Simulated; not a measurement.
TlBiS2 as one 4-atom ordering (R-3m) on the rocksalt lattice (r2SCAN geometry), in the program:

```
Tl Bi S
1.0
     2.06149    1.19020    7.41825
    -2.06149    1.19020    7.41825
     0.00000   -2.38040    7.41825
Tl Bi S
1 1 2
Direct
  0.00000 0.00000 0.00000
  0.50000 0.50000 0.50000
  0.23694 0.23694 0.23694
  0.76306 0.76306 0.76306
```

G0W0@PBE with 410 empty bands, a screening cutoff of 140 eV and a 4×4×4 mesh (PAW, contour deformation) gives 0.784 eV over the mesh points, from a PBE gap of 0.484 eV; it sums over 430 bands with 399 plane waves in the screening and a wave cutoff of 420 eV. No extrapolation in bands, cutoff or mesh was made for G0W0. The calculation is spin-unpolarised, and the structure need not be a phase that has been made.

Task: Estimate the gap with empty bands 177, screening cutoff 80 eV.

Result: 0.667 eV (-0.117 eV), from a Kohn-Sham gap of 0.484 eV.

Task: Estimate the gap with starting point HSE06.

Result: 1.012 eV (+0.228 eV), from a Kohn-Sham gap of 0.914 eV.

Spin-orbit coupling is left out; in compounds of Pb, Bi, Tl or Hg it can lower a gap by up to about 1 eV, split its edges or invert the bands.

With a shallow d shell on the cation, G0W0 converges slowly in bands and cutoff, so these values are in doubt.

Cost: 3 timed runs behind this (inputs of 4 atoms) took 2.2 to 17 min of wall time each, on 2 threads of Arm Neoverse V1. Launch command: `dft run input.yaml --threads 2 --pin off --max-ram 3686MiB --backend cpu --events-out ev --progress --plain --runs-dir out`. The hosts were shared with other jobs. The program was a development build.
